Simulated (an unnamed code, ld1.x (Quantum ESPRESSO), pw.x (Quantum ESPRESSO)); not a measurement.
Equation-of-state test of one PAW potential (Ru (Z = 44))

ruthenium, PAW, made with ld1.x (Quantum ESPRESSO) 7.5 (PBE, scalar-relativistic). Core [Ar] 3d10 4s2, reference 4p6 4d7 5s1 5p0. Waves: 5s (bound): rcut 3.08, rcutus 3.70 bohr; 5s channel at 0.4 Ry: rcut 3.08, rcutus 3.70 bohr; 4p (bound): rcut 1.82, rcutus 1.88 bohr; 5p (bound, empty): rcut 1.82, rcutus 1.88 bohr; 4d (bound): rcut 2.12, rcutus 2.78 bohr; 4d channel at 2.1 Ry: rcut 2.12, rcutus 2.78 bohr. Local part: all-electron potential smoothed inside 3.02 bohr (lloc = -1). Core correction: Bessel-smoothed model core inside 1.20 bohr. Augmentation charge: BESSEL, radius 1.40 bohr.

Atomic tests: cutoffs needed: 25 Ry and 40 Ry (the cutoffs (Ry, on a coarse ladder) from which the occupation-weighted sum of valence levels, in a spherical-Bessel basis at the reference potential, stays within 10 and 1 mRy of its value at 400 Ry); ghost test: no extra level below or beside the all-electron valence levels (s, p, d, f tested) (spherical-Bessel basis up to 400 Ry, 20 bohr box); configuration tests: test run stopped at test 1 of 7 (negative rho).

Crystal test: bcc Ru in pw.x 7.5, no spin, 15³ k-points, Fermi–Dirac smearing 0.01 Ry, cutoffs 50/400 Ry. The reference is all-electron LAPW (unnamed code) with the same functional, mesh and smearing; V0 and B0 come from Birch–Murnaghan fits to the pressures at five volumes. Errors are pseudo minus all-electron; Δ is the rms difference of the E(V) curves that follow from these fits, minima aligned, over ±6 % about the mean V0. Mesh and smearing are coarse, so the numbers serve the comparison and aren't converged zero-temperature values; the lattice is a test structure that the element need not adopt.

```json
{"V (Å³/atom)": "13.482", "P all-electron (GPa)": "18.03", "P pseudo (GPa)": "38.39"}
{"V (Å³/atom)": "13.837", "P all-electron (GPa)": "9.23", "P pseudo (GPa)": "26.83"}
{"V (Å³/atom)": "14.192", "P all-electron (GPa)": "1.63", "P pseudo (GPa)": "16.89"}
{"V (Å³/atom)": "14.547", "P all-electron (GPa)": "-4.93", "P pseudo (GPa)": "8.31"}
{"V (Å³/atom)": "14.902", "P all-electron (GPa)": "-10.59", "P pseudo (GPa)": "0.93"}
```

All-electron: a0 = 3.056 Å (V0 = 14.28 Å³/atom), B0 = 274.2 GPa.

Pseudopotential: mean pressure error (GPa): +15.60. The pressure does not cross zero within the volumes sampled, so no fit is given. The largest radius (3.70 bohr) exceeds half the bond length (2.50 bohr), so the spheres overlap, which is one possible source of error among others. This is a poor potential for the solid. Atomic configuration tests: test run stopped at test 1 of 7 (negative rho).

Task: At the middle volume, how do free energy and pressure move when the wave cutoff is lowered (ecutrho held at 400 Ry)?

Result:

| cutoff (Ry) | shift of F (meV/atom) | shift of P (GPa) |
| --- | --- | --- |
| 22 | +1409.4 | -5.49 |
| 30 | +300.1 | -12.88 |
| 40 | +6.2 | -0.03 |

The run at the middle volume (120 k-points, 12 iterations) took about 27 s on one core of a shared host (Neoverse-V1, 32 threads, 247 GiB, load 21).
